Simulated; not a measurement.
# Notes on TiPbO₃

```
Pb Ti O
1.0
    -3.84744   -2.73322    2.73949
    -3.84744    2.73322   -2.73949
     0.00000    2.73322    2.73949
Pb Ti O
2 2 6
Cartesian
  0.0000 0.0000 0.0000
  -3.8474 0.0000 0.0000
  -1.9237 2.7332 0.0548
  -5.7712 2.7332 0.0548
  -3.8474 2.7332 -0.0548
  -3.8474 0.0000 2.6847
  -1.9237 1.3830 1.2985
  -5.7712 1.3830 1.2985
  -1.9237 1.3502 4.0380
  -5.7712 1.3502 4.0380
```

Method: r2SCAN, no spin polarisation; PAW, plane waves to 500 eV, 5×5×6 Γ-centred mesh, fermi-dirac occupations (width 0.0179 eV), atoms fixed.

- Contacts: Ti–O at 1.84 Å: least valence density 0.96 e/Å³ and ELF 0.24 there. Pb–O at 2.68 Å: least valence density 0.21 e/Å³ and ELF 0.11 there, a closed-shell (ionic or weak) contact. Both are smooth PAW fields, read partly inside the augmentation spheres.
- Electronic structure: The gap is 2.09 eV, indirect (the least direct gap found is 2.14 eV). A semilocal functional usually gives too small a gap.
- Forces: The largest is on O9 (and as large on other atoms): 0.68 eV/Å, components (0.00, 0.60, 0.32). It makes 165° with the line to a nearest neighbour, Ti4 at 1.84 Å, pointing away from it.
- Band edges: Within 0.7 eV of the edges, the states project mainly on O p (71 %) and Pb s (24 %) below the gap and on Ti d (88 %) above it.
- Stress: The pressure is 13.9 GPa (compression positive), so with the atoms held at these fractions the cell would first expand.
- Formation energy: -2.49 eV an atom against the elements' usual phases (free molecules for gases, crystals otherwise, with no correction for O₂ or N₂), so it is bound against them; other compounds may still compete. Relaxing would lower it.

Origin: a known structure type with other elements, at an estimated volume, so it need not be a known compound. 

The run behind this (10 atoms in its input) needed 48 s of wall time on one thread (processor not recorded). Command: `dft run input.yaml --threads 1 --pin off --max-ram 2560MiB --backend cpu --events-out ev --progress --plain --runs-dir out`. The program was a development build.
